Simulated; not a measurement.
# BeH2: a single-point run

Wanted: a converged single-point run for BeH2, and a check of what comes out. The structure is shown as the input types it. The cell is built on a prototype (fluorite) and needn't be the phase found in nature.

Method: density functional or hybrid calculation with the settings of its input, plane waves (as first typed).

5 further runs of the same task are left out: 1 for a known fault of the program, 4 that didn't finish.

### 1 The system as given

Symmetry: Fm-3m, No. 225, cubic system. The conventional cell has a = 3.950 Å, b = 3.950 Å, c = 3.950 Å, α = 90.00°, β = 90.00°, γ = 90.00°. Be (site symmetry m-3m) is surrounded by 8 H at 1.71 Å. H (site symmetry -43m) is surrounded by 4 Be at 1.71 Å.

Structure file:

```cif
data_structure
_symmetry_space_group_name_H-M 'Fm-3m'
_symmetry_Int_Tables_number 225
_cell_length_a 3.9499
_cell_length_b 3.9499
_cell_length_c 3.9499
_cell_angle_alpha 90.000
_cell_angle_beta 90.000
_cell_angle_gamma 90.000
_cell_volume 61.62
loop_
_atom_site_label
_atom_site_type_symbol
_atom_site_symmetry_multiplicity
_atom_site_Wyckoff_symbol
_atom_site_fract_x
_atom_site_fract_y
_atom_site_fract_z
_atom_site_occupancy
Be1 Be 4 a 0.00000 0.00000 0.00000 1
H1 H 8 c 0.25000 0.75000 0.75000 1
```

### 2 Input and run

The input, input.yaml:

```yaml
crystal:
  lattice:
    - [0.0, 1.9749473526, 1.9749473526]
    - [1.9749473526, 0.0, 1.9749473526]
    - [1.9749473526, 1.9749473526, 0.0]
  atoms:
    - { symbol: Be, position: [0.0, 0.0, 0.0] }
    - { symbol: H, position: [0.25, 0.25, 0.25] }
    - { symbol: H, position: [0.75, 0.75, 0.75] }
kpoints:
  mp_grid: { grid: [8, 8, 8] }
hamiltonian:
  xc: pbe
scf:
  occupations: { method: fermi_dirac, width: 0.02 }
  n_extra_bands: 4
  mixing: { beta: 0.005 }
  max_iter: 62
output:
  forces: true
  stress: true
  eigenvalues: true
```

Run with:

```sh
dft run input.yaml --threads 4 --pin off --max-ram 3686MiB --backend cpu --events-out ev --progress --plain --runs-dir out
```

What happens when this is run?

The program finished normally. Convergence says nothing about whether the input makes sense.

The suspect setting: scf.mixing.beta is 0.005. What could go wrong: mixing too weak. Here it converged all the same; such a setting changes the road, not the converged state.

Run again and compare: delete scf.mixing.beta (the default then holds).

Run times: of two timed runs behind this (inputs of 3 atoms), the shorter took 0.66 s of wall time and the longer 0.91 s, on 4 threads (processor not recorded). Among them: PBE single point, 0.66 s. The program was a development build.
